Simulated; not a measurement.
# Fe started on a Zn site in zincblende ZnSe, 64 atoms, charge +1

Computed with DFT, PBEsol, PAW, plane waves.

Command:

```sh
dft run in.yaml --threads 8 --pin off --max-ram 118750MiB --runs-dir r --events-out ev --progress --plain --backend cuda --devices 0, --max-vram 170GiB
```

The input less its lattice and atoms (starting moments on atoms near the defect: 1 μB in all):

```yaml
crystal:
  symmetry: { detect: false }
kpoints:
  mp_grid: { grid: [1, 1, 1], shift: [0.25, 0.25, 0.25] }
hamiltonian:
  xc: pbesol
total_charge: 1
magnetization:
  spin_polarized: true
scf:
  occupations: { method: fermi_dirac, width: 0.01 }
relax:
  f_tol: 0.03
  max_steps: 80
  escape_saddle: false
  adjacent_minimum: "off"
output:
  forces: true
  eigenvalues: true
  populations: true
  charged_corrections: { epsilon: 8.6 }
```

Start:

```xyz
64
Lattice="11.2667 0.0000 0.0000 0.0000 11.2667 0.0000 0.0000 0.0000 11.2667" Properties=species:S:1:pos:R:3 pbc="T T T"
Zn    0.0196    0.0099    0.0078
Zn    0.0051    0.0155    5.6596
Zn    0.0301    5.6375    0.0175
Zn    0.0112    5.6500    5.6202
Zn    5.6228    0.0224   11.2619
Zn    5.6164    0.0156    5.6447
Zn    5.6107    5.6139   11.2361
Zn    2.8211    2.8087   11.2588
Zn    2.8207    2.8196    5.6416
Zn    2.8110    8.4433    0.0019
Zn    2.8258    8.4470    5.6469
Zn    8.4694    2.7948    0.0061
Zn    8.4128    2.7979    5.6323
Zn    8.4602    8.4306   11.2662
Zn    8.4451    8.4419    5.6128
Zn    2.8039   11.2506    2.8163
Zn    2.8450   11.2507    8.4504
Zn    2.8064    5.5967    2.8192
Zn    2.8402    5.6165    8.4338
Zn    8.4533   11.2609    2.7987
Zn    8.4470   11.2559    8.4567
Zn    8.4226    5.6075    2.8316
Zn    8.4036    5.5996    8.4491
Zn    0.0091    2.8396    2.8668
Zn    0.0004    2.7822    8.4502
Zn   11.2434    8.4400    2.7998
Zn    0.0032    8.4607    8.4426
Zn    5.6109    2.7725    2.7976
Zn    5.6709    2.8385    8.4125
Zn    5.6216    8.4498    2.8273
Zn    5.6593    8.4442    8.4613
Fe    5.6153    5.6305    5.6401
Se    1.4128    1.3923    1.4242
Se    1.3813    1.3943    7.0429
Se    1.3856    7.0290    1.3948
Se    1.4259    7.0405    7.0585
Se    7.0599    1.3861    1.4095
Se    7.0030    1.4223    7.0371
Se    7.0472    7.0013    1.4008
Se    7.0568    7.0259    7.0213
Se    4.2205    4.2215    1.3910
Se    4.2116    4.2278    7.0231
Se    4.2118    9.8660    1.4278
Se    4.2130    9.8381    7.0628
Se    9.8282    4.2393    1.4138
Se    9.8734    4.2361    7.0488
Se    9.8353    9.8581    1.3980
Se    9.8606    9.8494    7.0500
Se    4.2384    1.4378    4.2263
Se    4.2329    1.4187    9.8656
Se    4.2162    7.0414    4.2141
Se    4.1845    7.0542    9.9070
Se    9.8772    1.3857    4.2223
Se    9.8344    1.4169    9.8994
Se    9.8887    7.0886    4.2114
Se    9.9010    7.0439    9.8563
Se    1.4416    4.2007    4.2498
Se    1.4114    4.2560    9.8933
Se    1.4149    9.8577    4.2327
Se    1.4043    9.8687    9.8657
Se    7.0448    4.2318    4.2549
Se    7.0660    4.2171    9.8762
Se    7.0216    9.8547    4.2323
Se    7.0531    9.8512    9.8638
```

Steps:

```json
{"step": "start", "energy less the first (eV)": "0.000", "largest force component (eV/Å)": "0.583"}
{"step": "1", "energy less the first (eV)": "-0.323", "largest force component (eV/Å)": "0.254"}
{"step": "2", "energy less the first (eV)": "-0.375", "largest force component (eV/Å)": "0.039"}
{"step": "3", "energy less the first (eV)": "-0.379", "largest force component (eV/Å)": "0.015"}
```

A structure on the way, about -0.32 eV from the start:

```
Zn Fe Se
1.0
    11.26675    0.00000    0.00000
     0.00000   11.26675    0.00000
     0.00000    0.00000   11.26675
Zn Fe Se
31 1 32
Direct
  0.00155 0.00034 0.00058
  0.00059 0.00144 0.50161
  0.00239 0.50067 0.00035
  0.99951 0.50093 0.50054
  0.49915 0.00190 0.99996
  0.50003 0.00076 0.50038
  0.49897 0.49972 0.99973
  0.25018 0.24940 0.99995
  0.24958 0.25078 0.49943
  0.25056 0.74866 0.99917
  0.24956 0.75036 0.50139
  0.75248 0.24895 0.00014
  0.74857 0.24913 0.50077
  0.75131 0.74923 0.00091
  0.74995 0.74950 0.49880
  0.24817 0.99836 0.24893
  0.25183 0.99813 0.75071
  0.24947 0.49756 0.24993
  0.24981 0.50033 0.75019
  0.75049 0.99964 0.24867
  0.75108 0.99830 0.75206
  0.74880 0.49951 0.24910
  0.74819 0.49709 0.75037
  0.99972 0.25052 0.25266
  0.00014 0.24848 0.74903
  0.99792 0.74858 0.25058
  0.99906 0.75030 0.75065
  0.49710 0.24658 0.24987
  0.50422 0.24978 0.74887
  0.50062 0.75121 0.25052
  0.50080 0.75122 0.75078
  0.49862 0.49927 0.49989
  0.12453 0.12507 0.12562
  0.12572 0.12458 0.62552
  0.12456 0.62478 0.12579
  0.12501 0.62509 0.62558
  0.62549 0.12532 0.12561
  0.62518 0.12397 0.62531
  0.62431 0.62460 0.12519
  0.62237 0.62140 0.62230
  0.37541 0.37435 0.12507
  0.37596 0.37664 0.62448
  0.37458 0.87454 0.12526
  0.37515 0.87446 0.62473
  0.87499 0.37541 0.12564
  0.87478 0.37496 0.62461
  0.87504 0.87473 0.12519
  0.87459 0.87447 0.62516
  0.37404 0.12455 0.37571
  0.37527 0.12603 0.87426
  0.37668 0.62351 0.37636
  0.37535 0.62507 0.87544
  0.87423 0.12416 0.37546
  0.87524 0.12543 0.87595
  0.87484 0.62482 0.37517
  0.87484 0.62424 0.87454
  0.12485 0.37503 0.37590
  0.12485 0.37443 0.87550
  0.12481 0.87442 0.37539
  0.12479 0.87479 0.87553
  0.62361 0.37723 0.37739
  0.62525 0.37511 0.87626
  0.62478 0.87494 0.37589
  0.62500 0.87414 0.87609
```

End:

```
Zn Fe Se
1.0
    11.26675    0.00000    0.00000
     0.00000   11.26675    0.00000
     0.00000    0.00000   11.26675
Zn Fe Se
31 1 32
Direct
  0.00060 0.00008 0.00050
  0.00028 0.00032 0.50068
  0.00057 0.50029 0.00042
  0.00004 0.50008 0.50067
  0.50006 0.00035 0.00049
  0.50002 0.00039 0.50027
  0.49988 0.49997 0.00072
  0.24985 0.24969 0.00056
  0.24921 0.24913 0.49883
  0.25013 0.74988 0.00013
  0.24879 0.75111 0.50229
  0.75099 0.24966 0.00031
  0.75116 0.24881 0.50212
  0.75061 0.74997 0.00068
  0.75095 0.75067 0.49859
  0.24935 0.99950 0.24982
  0.25013 0.99926 0.75084
  0.24899 0.49815 0.24935
  0.24892 0.50147 0.75157
  0.75044 0.99956 0.24983
  0.75058 0.99930 0.75107
  0.75076 0.50120 0.24890
  0.75089 0.49775 0.75147
  0.00005 0.24969 0.25057
  0.99999 0.24947 0.75037
  0.99950 0.74989 0.25066
  0.99986 0.75022 0.75084
  0.49813 0.24825 0.24949
  0.50253 0.24851 0.75165
  0.50199 0.75144 0.24953
  0.49861 0.75094 0.75125
  0.49896 0.49893 0.49923
  0.12480 0.12491 0.12530
  0.12557 0.12492 0.62543
  0.12529 0.62499 0.12575
  0.12468 0.62447 0.62509
  0.62518 0.12512 0.12547
  0.62494 0.12420 0.62509
  0.62444 0.62457 0.12511
  0.62091 0.62045 0.62118
  0.37504 0.37472 0.12512
  0.37752 0.37685 0.62337
  0.37482 0.87427 0.12536
  0.37538 0.87479 0.62477
  0.87482 0.37467 0.12547
  0.87495 0.37481 0.62491
  0.87512 0.87462 0.12509
  0.87432 0.87399 0.62506
  0.37453 0.12413 0.37524
  0.37468 0.12504 0.87471
  0.37711 0.62279 0.37753
  0.37531 0.62425 0.87510
  0.87435 0.12488 0.37509
  0.87503 0.12445 0.87505
  0.87457 0.62390 0.37540
  0.87413 0.62458 0.87460
  0.12461 0.37499 0.37559
  0.12507 0.37437 0.87473
  0.12489 0.87416 0.37520
  0.12489 0.87451 0.87522
  0.62255 0.37667 0.37745
  0.62459 0.37487 0.87572
  0.62475 0.87506 0.37561
  0.62483 0.87396 0.87493
```

The calculation finished and met its thresholds.

Time: 9.9 s of wall time on one NVIDIA GB200 with 8 processor threads, on a host shared with other runs; peak host memory 2.3 GiB.

(1) How much energy did the relaxation gain, and which atom moved most?

The moment started at 1 μB and ended at 5.0 μB; no other spin state is shown. The one k point has no symmetry partners, which can distort the end along one axis.

Results:

(1) 0.38 eV in 3 steps, from a start with small random displacements; atom 40 (Se) moved 0.07 Å, the median atom 0.03 Å (drift of the whole cell removed).
